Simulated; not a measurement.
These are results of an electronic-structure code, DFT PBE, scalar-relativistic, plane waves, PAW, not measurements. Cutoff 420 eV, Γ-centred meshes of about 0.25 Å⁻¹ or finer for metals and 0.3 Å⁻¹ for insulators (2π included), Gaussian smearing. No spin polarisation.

These relaxed cells of Be₄TeSe₃ both derive from the zinc-blende structure, more or less distorted, and differ in how Te and Se are arranged on its sites.

Cell 1.

```cif
data_structure
_symmetry_space_group_name_H-M 'I-42m'
_symmetry_Int_Tables_number 121
_cell_length_a 5.3029
_cell_length_b 5.3029
_cell_length_c 10.5965
_cell_angle_alpha 90.000
_cell_angle_beta 90.000
_cell_angle_gamma 90.000
_cell_volume 297.98
loop_
_atom_site_label
_atom_site_type_symbol
_atom_site_symmetry_multiplicity
_atom_site_Wyckoff_symbol
_atom_site_fract_x
_atom_site_fract_y
_atom_site_fract_z
_atom_site_occupancy
Be1 Be 8 i 0.26322 0.73678 0.12990 1
Te1 Te 2 a 0.00000 0.00000 0.00000 1
Se1 Se 4 d 0.50000 0.00000 0.25000 1
Se2 Se 2 b 0.50000 0.50000 0.00000 1
```

Cell 2.

```cif
data_structure
_symmetry_space_group_name_H-M 'P-43m'
_symmetry_Int_Tables_number 215
_cell_length_a 5.3043
_cell_length_b 5.3043
_cell_length_c 5.3043
_cell_angle_alpha 90.000
_cell_angle_beta 90.000
_cell_angle_gamma 90.000
_cell_volume 149.24
loop_
_atom_site_label
_atom_site_type_symbol
_atom_site_symmetry_multiplicity
_atom_site_Wyckoff_symbol
_atom_site_fract_x
_atom_site_fract_y
_atom_site_fract_z
_atom_site_occupancy
Be1 Be 4 e 0.74021 0.25979 0.74021 1
Te1 Te 1 a 0.00000 0.00000 0.00000 1
Se1 Se 3 c 0.50000 0.00000 0.50000 1
```

Q: Which of the two orders is favoured, and by what margin per atom?

A: Cell 1 (I-42m) is lower; cell 2 (P-43m) lies 7 meV/atom higher. Cell 1, 18.6 Å³/atom, gap 2.34 eV on its mesh: around Be lie 3 Se at 2.25–2.27 Å and 1 Te at 2.41 Å; around Te lie 4 Be at 2.41 Å; around Se on a site of symmetry -4 lie 4 Be at 2.27 Å; around Se on a site of symmetry -42m lie 4 Be at 2.25 Å. Cell 2, 18.7 Å³/atom, gap 2.07 eV on its mesh: Be has 3 Se at 2.27 Å and 1 Te at 2.39 Å; Te is surrounded by 4 Be at 2.39 Å; around Se lie 4 Be at 2.27 Å.

Spin–orbit coupling, which can matter for Te, is left out. Kohn–Sham gaps at this level usually fall short of measured ones. The missing spin–orbit coupling can work the other way here. With atoms moved at random, cell 1 came back. Cell 2 had no clear such test and can be a saddle point. Other orderings may lie lower.

Of two of the runs behind this (PBE cell relaxation; inputs of 8 atoms), the shorter took 35 s of wall time and the longer 75 s, on one thread of Intel Xeon Platinum 8488C (Sapphire Rapids). Launch command: `dft run input.yaml --threads 1 --pin off --max-ram 2560MiB --backend cpu --events-out ev --progress --plain --runs-dir out`. The hosts were shared, so the times are rough. The program was a development build.
